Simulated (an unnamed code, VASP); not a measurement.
**FeSi2 in VASP and in the unnamed code**

```
Fe Si
1.0
     2.93531    0.00000    0.00000
    -1.46766    2.54206    0.00000
     0.00000    0.00000    6.08197
Fe Si
1 2
Cartesian
  0.0000 0.0000 1.8237
  0.0000 0.0000 5.6788
  0.0000 0.0000 4.0795
```

Alike in both runs: task single point; functional PBE; k mesh 6 × 6 × 4; occupations gaussian, width 0.1 eV; collinear spin.

|  | VASP | unnamed code |
| --- | --- | --- |
| version | VASP 6.6.1 | unnamed code |
| potentials or method | VASP PAW PBE potentials, release 64 (Fe, Si) | scalar-relativistic, plane waves, PAW |
| plane-wave cutoff (eV) | 520 | 420 |
| valence electrons in the cell | 16 | 24 |

```tsv
	VASP	unnamed code	unnamed code less VASP
gap on the k mesh at the Fermi level (eV)	none	none	-
rms of the force components (eV/Å)	14.110	14.243	+0.1330
net moment per atom (μB)	0.72	0.73	+0.006
size of the moment on the site where the two differ most (μB)	2.33	2.26	-0.069
```

Site moments also hang on the region over which each program counts them. Atom by atom the forces differ by 0.133 eV/Å (rms over components). A gap of «none» marks a metal or a gap that the smearing closes. With one functional, cell and mesh, what is left measures potentials, basis and numerics. The two sets of potentials don't hold the same shells in valence.

Caveats: the k mesh is coarse (spacing up to 0.41 Å⁻¹), so the values aren't converged; forces of over 1 eV/Å show positions far from the minimum, so gaps and moduli don't describe the material at rest.

Run times:

|  | VASP | unnamed code |
| --- | --- | --- |
| wall time | not given | 8.5 s |
| run on | 1 core | 1 thread |
| processor | AMD EPYC 9R45 (Zen 5) | Intel Xeon Platinum 8259CL (Skylake/Cascade Lake) |
| launch command | `mpirun -np 1 vasp_std > vasp.out` | `dft run input.yaml --threads 1 --pin off --max-ram 2560MiB --backend cpu --events-out ev --progress --plain --runs-dir out` |

Each run was timed once on a host shared with other jobs, which can slow it. A time includes anything else that the run computed. The unnamed code was a development build. These times show the scale of the cost.
